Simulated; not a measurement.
# The perfect armchair MoS2 nanoribbon (N = 8, bare edges), part 3 of 4

What gap, if any, does the armchair MoS2 nanoribbon (N = 8, bare edges) have, and how does it change with the functional and under strain?

DFT PBE, plane waves, PAW; relaxation of a wire's period (the session's first sound run).

So far, band gap (eV): step 3 (the wire at its relaxed period, PBE) 0.531; step 4 (LDA PBE, k-mesh 1×1×11) 0.478; step 5 (PBEsol PBE, k-mesh 1×1×11) 0.517; step 6 (r2SCAN PBE, cutoff 500 eV, k-mesh 1×1×11) 0.700; step 8 (PBE spin-orbit, k-mesh 1×1×10) 0.527.

## 9. Strain along the wire, period over the relaxed period 0.94

This step: DFT PBE, plane waves, PAW; relaxation at a fixed period.

The period is set to 0.94 times the relaxed one and the atoms relax within it: strain changes bond lengths and angles, which shifts the bands against each other. Against the first PBE run of this kind, the mesh along the wire has 12 points against 15.

The cell differs from the one that the last finished run ended in (c 5.471 → 5.143 Å).

input.yaml

```yaml
crystal:
  lattice:
    - [18.13, 0.0, 0.0]
    - [0.0, 10.12, 0.0]
    - [0.0, 0.0, 5.1431813086]
  atoms:
    - { symbol: Mo, position: [0.202443002, 0.5, 0.021644265], spin: 0.3 }
    - { symbol: Mo, position: [0.36813777, 0.5, 0.993755437] }
    - { symbol: Mo, position: [0.54388324, 0.5, 0.000482437] }
    - { symbol: Mo, position: [0.724426778, 0.5, 0.008495525] }
    - { symbol: S, position: [0.187902421, 0.653704229, 0.324493682] }
    - { symbol: S, position: [0.187902421, 0.346295771, 0.324493682] }
    - { symbol: S, position: [0.366074272, 0.651403514, 0.334424153] }
    - { symbol: S, position: [0.366074272, 0.348596486, 0.334424153] }
    - { symbol: S, position: [0.54339189, 0.655082607, 0.333541443] }
    - { symbol: S, position: [0.54339189, 0.344917393, 0.333541443] }
    - { symbol: S, position: [0.718844255, 0.65797759, 0.328685222] }
    - { symbol: S, position: [0.718844255, 0.34202241, 0.328685222] }
    - { symbol: Mo, position: [0.275573222, 0.5, 0.508495525] }
    - { symbol: Mo, position: [0.45611676, 0.5, 0.500482437] }
    - { symbol: Mo, position: [0.63186223, 0.5, 0.493755437] }
    - { symbol: Mo, position: [0.797556998, 0.5, 0.521644265], spin: 0.3 }
    - { symbol: S, position: [0.281155745, 0.65797759, 0.828685222] }
    - { symbol: S, position: [0.281155745, 0.34202241, 0.828685222] }
    - { symbol: S, position: [0.45660811, 0.655082607, 0.833541443] }
    - { symbol: S, position: [0.45660811, 0.344917393, 0.833541443] }
    - { symbol: S, position: [0.633925728, 0.651403514, 0.834424153] }
    - { symbol: S, position: [0.633925728, 0.348596486, 0.834424153] }
    - { symbol: S, position: [0.812097579, 0.653704229, 0.824493682] }
    - { symbol: S, position: [0.812097579, 0.346295771, 0.824493682] }
magnetization:
  spin_polarized: true
kpoints:
  mp_grid: { grid: [1, 1, 12] }
  band_path: { path: ["Γ", Z], npoints: 50 }
scf:
  occupations: { method: fermi_dirac, width: 0.05 }
hamiltonian:
  xc: pbe
relax:
  max_steps: 40
  f_tol: 0.02
output:
  stress: true
```

Started as:

```console
> dft run input.yaml --threads 4 --pin off --max-ram 16384MiB --backend cpu --events-out ev --progress --plain --runs-dir out
```

Numbers of over 12 decimals in the logs are rounded to 6 here.

Output:

```text
Warning: output.stress: scf.convergence.dr2_threshold = 1e-7 eV (the SCF's general default) is looser than the 2.4e-9 eV advised for a printed stress (1e-10 eV for each atom of the cell: 24). What an SCF threshold leaves in a stress goes as its square root, and in the free energy as the threshold itself, and one threshold admits the most on a small cell: [figures from the program's tests cut] Every solve of this run  [...]
[...]
Crystal: 24 atoms, lattice volume = 943.648 Å³
Basis set: ecut = 420 eV, 18477 PW (Γ), exchange–correlation on 250×144×72 points (8 copies of the dense FFT grid, shifted against one another)
Bands: 129, of which v1, the nominal top of the filled ones, is band 104 counted from 1 (103 counted from 0)
Symmetry: 4 space group operations
[...]
k-points: 7 of 12 (time reversal used)
[...]
Starting moments: Σ|m| = 0.6 μB on 2 of 24 sites
[...]
SCF iter   1: F=—  HF=-54105.519135 eV  |F-HF|=—  |Δ(HF+E_count)|=         —  Δρ=2.97e-2 (↑2.97e-2 ↓2.88e-2)  dr2=4.85e1  dr2_m=1.44e-2  M=0.014 μB ∫|m|=0.465 μB  β_m=0.30  ethr=3.10e-3  ⟨swp⟩=7.1  Hψ=8172  notcnv=0  defer=2
[...]
SCF iter  15: F=-54093.314719 eV  HF=-54093.314719 eV  |F-HF|=1.40e-7  |Δ(HF+E_count)|=   7.77e-8  Δρ=1.69e-6 (↑1.69e-6 ↓9.90e-7)  dr2=1.57e-7  dr2_m=3.55e-9  M=0.000 μB ∫|m|=0.000 μB  ethr=1.00e-10  ⟨swp⟩=2.5  Hψ=3332  notcnv=0
[...]
SCF 1 converged in 15 iterations: F = -54093.314719 eV  dr2 = 1.57e-7
[...]
relax step   1: F+E_penalty+E_count = -54093.31471864 eV  Δ(F+E_penalty+E_count) = +0.000e0 eV  max|allowed force component| = 1.684e0 eV/Å  Δτ_max = 0.0000 Å  (15 SCF iters, dr2 threshold 1.00e-5 eV, accepted)
[...]
SCF iter  11: F=-54093.838624 eV  HF=-54093.838674 eV  |F-HF|=5.01e-5  |Δ(HF+E_count)|=   1.39e-5  Δρ=2.11e-5 (↑2.11e-5 ↓2.01e-5)  dr2=5.38e-5  dr2_m=3.15e-9  M=-0.000 μB ∫|m|=0.000 μB  ethr=9.52e-9  ⟨swp⟩=1.6  Hψ=4394  notcnv=0
[...]
SCF 2 converged in 11 iterations: F = -54093.838624 eV  dr2 = 5.38e-5
relax step   2: F+E_penalty+E_count = -54093.83862388 eV  Δ(F+E_penalty+E_count) = -5.239e-1 eV  max|allowed force component| = 4.845e-1 eV/Å  Δτ_max = 0.1929 Å  (11 SCF iters, dr2 threshold 1.00e-4 eV, accepted)
SCF iter   1: F=—  HF=-54093.868318 eV  |F-HF|=—  |Δ(HF+E_count)|=         —  Δρ=5.19e-4 (↑5.19e-4 ↓5.19e-4)  dr2=9.21e-3  dr2_m=5.52e-5  M=-0.000 μB ∫|m|=0.003 μB  β_m=0.65  ethr=6.81e-5  ⟨swp⟩=2.0  Hψ=3336  notcnv=0  defer=204
[...]
SCF iter   8: F=-54093.867095 eV  HF=-54093.867106 eV  |F-HF|=1.10e-5  |Δ(HF+E_count)|=   2.08e-6  Δρ=1.12e-5 (↑1.10e-5 ↓1.12e-5)  dr2=1.18e-5  dr2_m=8.94e-11  M=-0.000 μB ∫|m|=0.000 μB  ethr=2.33e-9  ⟨swp⟩=2.0  Hψ=6122  notcnv=0
[...]
SCF 3 converged in 8 iterations: F = -54093.867095 eV  dr2 = 1.18e-5
relax step   3: F+E_penalty+E_count = -54093.86709522 eV  Δ(F+E_penalty+E_count) = -2.847e-2 eV  max|allowed force component| = 2.910e-1 eV/Å  Δτ_max = 0.0180 Å  (8 SCF iters, dr2 threshold 1.47e-5 eV, accepted)
[...]
relax step   4: F+E_penalty+E_count = -54093.87652157 eV  Δ(F+E_penalty+E_count) = -9.426e-3 eV  max|allowed force component| = 2.834e-2 eV/Å  Δτ_max = 0.0213 Å  (7 SCF iters, dr2 threshold 7.01e-6 eV, accepted)
[...]
relax step   5: F+E_penalty+E_count = -54093.87329369 eV  Δ(F+E_penalty+E_count) = +3.228e-3 eV  max|allowed force component| = 1.107e-1 eV/Å  Δτ_max = 0.0235 Å  (12 SCF iters, rejected (line search))
SCF iter   1: F=—  HF=-54093.878540 eV  |F-HF|=—  |Δ(HF+E_count)|=         —  Δρ=3.74e-4 (↑3.74e-4 ↓3.71e-4)  dr2=3.34e-3  dr2_m=2.79e-5  M=-0.000 μB ∫|m|=0.002 μB  β_m=0.65  ethr=1.95e-5  ⟨swp⟩=2.6  Hψ=3352  notcnv=0  defer=204
[...]
SCF iter  11: F=-54093.877828 eV  HF=-54093.877828 eV  |F-HF|=8.53e-8  |Δ(HF+E_count)|=  7.86e-10  Δρ=9.06e-7 (↑8.65e-7 ↓9.06e-7)  dr2=9.11e-8  dr2_m=6.01e-12  M=-0.000 μB ∫|m|=0.000 μB  ethr=4.81e-11  ⟨swp⟩=3.0  Hψ=3856  notcnv=0
[...]
SCF 6 converged in 11 iterations: F = -54093.877828 eV  dr2 = 9.11e-8
relax step   6: F+E_penalty+E_count = -54093.87782812 eV  Δ(F+E_penalty+E_count) = -1.307e-3 eV  max|allowed force component| = 1.086e-2 eV/Å  Δτ_max = 0.0114 Å  (11 SCF iters, accepted)
[...]
the band table was solved once a step of the walk had ended and its energy, with any forces and stress, was formed, with the checks that follow a solve (9062 applications of the Hamiltonian). They found nothing against the state; the energy, forces and stress were not computed again (output.eigenvalues in the input reference)
[...]
SCF converged after 11 iterations
Magnetization: -0.0000 μB (104.0000 up, 104.0000 down)
Absolute magnetization: 0.0000 μB (∫|ρ↑−ρ↓|, with the PAW one-centre terms)
[...]
Per-site moments (μB) at R_I (Å): [(-2.4995395239290696e-6, 0.951221), (4.557060692909695e-7, 0.974950), (-2.0719394312466634e-7, 0.973779), (5.975223332581165e-7, 0.968114), (6.06183428089214e-7, 0.951221), (6.061834281145438e-7, 0.951221), (6.116765506419396e-8, 0.974950), (6.116765507913981e-8, 0.974950), (9.220605952590242e-8, 0.973779), (9.220605961486277e-8, 0.973779), (1.0260646587864871e-7, 0.968114), (1.0260 [...]
Free energy (F): -54093.877828 eV
[...]
Internal energy: -54093.872932 eV  (E = F + TS)
E sigma→0 (E₀):  -54093.875380 eV
Entropy (-TS):   -0.004896 eV (-0.204 meV/atom)
Fermi energy:    2.071658 eV
[...]
--- Forces (eV/Å), atoms counted from 1 ---
  atom   1  Mo     0.00018671    -0.00000000    -0.00691512
  atom   2  Mo     0.00618117    -0.00000000    -0.01085060
  atom   3  Mo    -0.00336070     0.00000000     0.00098679
  atom   4  Mo    -0.00030613    -0.00000000    -0.00025978
  atom   5  S      0.00015698     0.00010840     0.00277839
  atom   6  S      0.00015698    -0.00010840     0.00277839
  atom   7  S     -0.00019198     0.00313604     0.00025242
  atom   8  S     -0.00019198    -0.00313604     0.00025242
  atom   9  S      0.00227712     0.00235588     0.00353311
  atom  10  S      0.00227712    -0.00235588     0.00353311
  atom  11  S     -0.00015011     0.00209254     0.00199535
  atom  12  S     -0.00015011    -0.00209254     0.00199535
  atom  13  Mo     0.00030613    -0.00000000    -0.00025978
  atom  14  Mo     0.00336070     0.00000000     0.00098679
  atom  15  Mo    -0.00618117    -0.00000000    -0.01085060
  atom  16  Mo    -0.00018671    -0.00000000    -0.00691512
  atom  17  S      0.00015011     0.00209254     0.00199535
  atom  18  S      0.00015011    -0.00209254     0.00199535
  atom  19  S     -0.00227712     0.00235588     0.00353311
  atom  20  S     -0.00227712    -0.00235588     0.00353311
  atom  21  S      0.00019198     0.00313604     0.00025242
  atom  22  S      0.00019198    -0.00313604     0.00025242
  atom  23  S     -0.00015698     0.00010840     0.00277839
  atom  24  S     -0.00015698    -0.00010840     0.00277839
  max |Σ_I F_I| component: 1.60e-4 eV/Å
--- Stress (GPa, compression-positive) ---
       -0.024929       0.000000       0.000000
        0.000000       0.045959       0.000000
        0.000000       0.000000       4.229377
  P = ⅓ Tr σ = 1.4168 GPa (14.168 kbar)
--- Band table (eV; the first three rows and the last of 14) ---
  k-point 0 ↑: bands = [... 100 lower, 1.6566, 1.6595, 1.8404, 1.8487, 2.2946, 2.3081, 2.4769, 2.5068, ... 21 higher]
  k-point 1 ↑: bands = [... 100 lower, 1.6544, 1.6625, 1.7949, 1.8078, 2.3386, 2.3674, 2.4602, 2.4961, ... 21 higher]
  k-point 2 ↑: bands = [... 100 lower, 1.6415, 1.6707, 1.6711, 1.7087, 2.4302, 2.4584, 2.4741, 2.5117, ... 21 higher]
  k-point 6 ↓: bands = [... 100 lower, 1.3668, 1.3668, 1.5514, 1.5514, 2.5088, 2.5088, 2.8250, 2.8250, ... 21 higher]
--- Relaxed structure (6 steps of the walk, 5 accepted, 0 SCFs on fresh bases) ---
  F+E_penalty+E_count = -54093.87782812 eV   max|allowed force component| = 1.086e-2 eV/Å
  atoms:
    - { symbol: Mo, position: [0.193787, 0.500000, 0.00133856] }
    - { symbol: Mo, position: [0.365660, 0.500000, 0.992478] }
    - { symbol: Mo, position: [0.544819, 0.500000, -0.00339506] }
    - { symbol: Mo, position: [0.728193, 0.500000, 0.00186701] }
    - { symbol: S, position: [0.178680, 0.652232, 0.330680] }
    - { symbol: S, position: [0.178680, 0.347768, 0.330680] }
    - { symbol: S, position: [0.363875, 0.654339, 0.337319] }
    - { symbol: S, position: [0.363875, 0.345661, 0.337319] }
    - { symbol: S, position: [0.544686, 0.656964, 0.336139] }
    - { symbol: S, position: [0.544686, 0.343036, 0.336139] }
    - { symbol: S, position: [0.723342, 0.659304, 0.333051] }
    - { symbol: S, position: [0.723342, 0.340696, 0.333051] }
    - { symbol: Mo, position: [0.271807, 0.500000, 0.501867] }
    - { symbol: Mo, position: [0.455181, 0.500000, 0.496605] }
    - { symbol: Mo, position: [0.634340, 0.500000, 0.492478] }
    - { symbol: Mo, position: [0.806213, 0.500000, 0.501339] }
    - { symbol: S, position: [0.276658, 0.659304, 0.833051] }
    - { symbol: S, position: [0.276658, 0.340696, 0.833051] }
    - { symbol: S, position: [0.455314, 0.656964, 0.836139] }
    - { symbol: S, position: [0.455314, 0.343036, 0.836139] }
    - { symbol: S, position: [0.636125, 0.654339, 0.837319] }
    - { symbol: S, position: [0.636125, 0.345661, 0.837319] }
    - { symbol: S, position: [0.821320, 0.652232, 0.830680] }
    - { symbol: S, position: [0.821320, 0.347768, 0.830680] }
```

The job ended after 5.1 min (4 threads of Intel Xeon Platinum 8559C (Emerald Rapids), shared host; peak memory 6.9 GiB).

Relaxation path:

| step | energy less that of the first step (eV) | largest force component (eV/Å) |
| --- | --- | --- |
| 1 | 0.0000 | 1.6839 |
| 2 | -0.5239 | 0.4845 |
| 3 | -0.5524 | 0.2910 |
| 4 | -0.5618 | 0.0283 |
| 5 | -0.5586 | 0.1107 |
| 6 | -0.5631 | 0.0109 |

Relaxation step 5 was tried and not accepted.

Forces are held to the 4 operations that the run works with; a distortion that breaks them can't arise in this run.

The atoms that moved most (Å):

| atom | dx | dy | dz | length |
| --- | --- | --- | --- | --- |
| Mo1 | -0.157 | 0.000 | -0.104 | 0.189 |
| Mo16 | 0.157 | 0.000 | -0.104 | 0.189 |
| S24 | 0.167 | 0.015 | 0.032 | 0.171 |
| S23 | 0.167 | -0.015 | 0.032 | 0.171 |
| S6 | -0.167 | 0.015 | 0.032 | 0.171 |
| S5 | -0.167 | -0.015 | 0.032 | 0.171 |
| S17 | -0.082 | 0.013 | 0.022 | 0.086 |
| S18 | -0.082 | -0.013 | 0.022 | 0.086 |

The relaxed structure:

```xyz
24
Lattice="18.1300 0.0000 0.0000 0.0000 10.1200 0.0000 0.0000 0.0000 5.1432" Properties=species:S:1:pos:R:3
Mo    3.5134    5.0600    0.0069
Mo    6.6294    5.0600    5.1045
Mo    9.8776    5.0600   -0.0175
Mo   13.2021    5.0600    0.0096
S     3.2395    6.6006    1.7007
S     3.2395    3.5194    1.7007
S     6.5971    6.6219    1.7349
S     6.5971    3.4981    1.7349
S     9.8752    6.6485    1.7288
S     9.8752    3.4715    1.7288
S    13.1142    6.6722    1.7129
S    13.1142    3.4478    1.7129
Mo    4.9279    5.0600    2.5812
Mo    8.2524    5.0600    2.5541
Mo   11.5006    5.0600    2.5329
Mo   14.6166    5.0600    2.5785
S     5.0158    6.6722    4.2845
S     5.0158    3.4478    4.2845
S     8.2548    6.6485    4.3004
S     8.2548    3.4715    4.3004
S    11.5329    6.6219    4.3065
S    11.5329    3.4981    4.3065
S    14.8905    6.6006    4.2723
S    14.8905    3.5194    4.2723
```

Numbers from this step:

```
energy at zero smearing : -54093.8754 eV
band gap                : 0.446 eV
```

The gap is 0.446 eV, against 0.531 eV under PBE at the relaxed period, with no moment.

## 10. Strain along the wire, period over the relaxed period 0.97

The period is set to 0.97 times the relaxed one and the atoms relax within it: strain changes bond lengths and angles, which shifts the bands against each other. Against the first PBE run of this kind, the mesh along the wire has 12 points against 15.

The cell differs from the one that the last finished run ended in (c 5.143 → 5.307 Å).

Edit input.yaml of step 9 so:

```diff
@@ -4,3 +4,3 @@
     - [0.0, 10.12, 0.0]
-    - [0.0, 0.0, 5.1431813086]
+    - [0.0, 0.0, 5.3073253929]
   atoms:
```

Output:

```text
[...]
Crystal: 24 atoms, lattice volume = 973.765 Å³
Basis set: ecut = 420 eV, 19009 PW (Γ), exchange–correlation on 250×144×72 points (8 copies of the dense FFT grid, shifted against one another)
Bands: 129, of which v1, the nominal top of the filled ones, is band 104 counted from 1 (103 counted from 0)
[...]
- { symbol: Mo, position: [0.455705, 0.500000, 0.498871] }
    - { symbol: Mo, position: [0.632847, 0.500000, 0.493366] }
    - { symbol: Mo, position: [0.801289, 0.500000, 0.512377] }
[...]
- { symbol: S, position: [0.634881, 0.652942, 0.835852] }
    - { symbol: S, position: [0.634881, 0.347058, 0.835852] }
    - { symbol: S, position: [0.816169, 0.653274, 0.826968] }
    - { symbol: S, position: [0.816169, 0.346726, 0.826968] }
[key lines of the parts left out:]
SCF converged after 9 iterations
Magnetization: 0.0000 μB (104.0000 up, 104.0000 down)
Free energy (F): -54094.469153 eV
Fermi energy:    1.825636 eV
P = ⅓ Tr σ = 0.6977 GPa (6.977 kbar)
```

Wall time 5.1 min (4 threads); peak memory 7.1 GiB.

Step by step:

| step | energy less that of the first step (eV) | largest force component (eV/Å) |
| --- | --- | --- |
| 1 | 0.0000 | 0.7683 |
| 2 | -0.0957 | 0.3280 |
| 3 | -0.1211 | 0.1384 |
| 4 | -0.1232 | 0.0814 |
| 5 | -0.1240 | 0.0210 |
| 6 | -0.1242 | 0.0066 |

The run keeps the 4 symmetry operations that it works with, so distortions that break them were not tested.

The atoms that moved most (Å):

| atom | dx | dy | dz | length |
| --- | --- | --- | --- | --- |
| Mo1 | -0.068 | 0.000 | -0.049 | 0.084 |
| Mo16 | 0.068 | 0.000 | -0.049 | 0.084 |
| S6 | -0.074 | 0.004 | 0.013 | 0.075 |
| S5 | -0.074 | -0.004 | 0.013 | 0.075 |
| S24 | 0.074 | 0.004 | 0.013 | 0.075 |
| S23 | 0.074 | -0.004 | 0.013 | 0.075 |
| S12 | 0.031 | -0.008 | 0.010 | 0.034 |
| S18 | -0.031 | -0.008 | 0.010 | 0.034 |

The relaxed structure:

```xyz
24
Lattice="18.1300 0.0000 0.0000 0.0000 10.1200 0.0000 0.0000 0.0000 5.3073" Properties=species:S:1:pos:R:3
Mo    3.6026    5.0600    0.0657
Mo    6.6565    5.0600    5.2721
Mo    9.8681    5.0600   -0.0060
Mo   13.1641    5.0600    0.0301
S     3.3329    6.6111    1.7353
S     3.3329    3.5089    1.7353
S     6.6196    6.6078    1.7825
S     6.6196    3.5122    1.7825
S     9.8610    6.6403    1.7766
S     9.8610    3.4797    1.7766
S    13.0638    6.6671    1.7547
S    13.0638    3.4529    1.7547
Mo    4.9659    5.0600    2.6838
Mo    8.2619    5.0600    2.6477
Mo   11.4735    5.0600    2.6185
Mo   14.5274    5.0600    2.7193
S     5.0662    6.6671    4.4084
S     5.0662    3.4529    4.4084
S     8.2690    6.6403    4.4303
S     8.2690    3.4797    4.4303
S    11.5104    6.6078    4.4361
S    11.5104    3.5122    4.4361
S    14.7971    6.6111    4.3890
S    14.7971    3.5089    4.3890
```

This step gave:

```yaml
energy_at_zero_smearing: -54094.4670 eV
band_gap: 0.491 eV
```

The gap is 0.491 eV, against 0.531 eV under PBE at the relaxed period, with no moment.

(Continued in part 4 of 4.)

[Logs are printed without paths, hosts, clocks, repeated set-up lines and the standing remarks that a program may print on its own settings, such as how far it seeks lower states.]

[Hosts, paths, dates, database ids (printed as entryN), source tags and the programs' standing remarks are cut or masked in the printed files.]
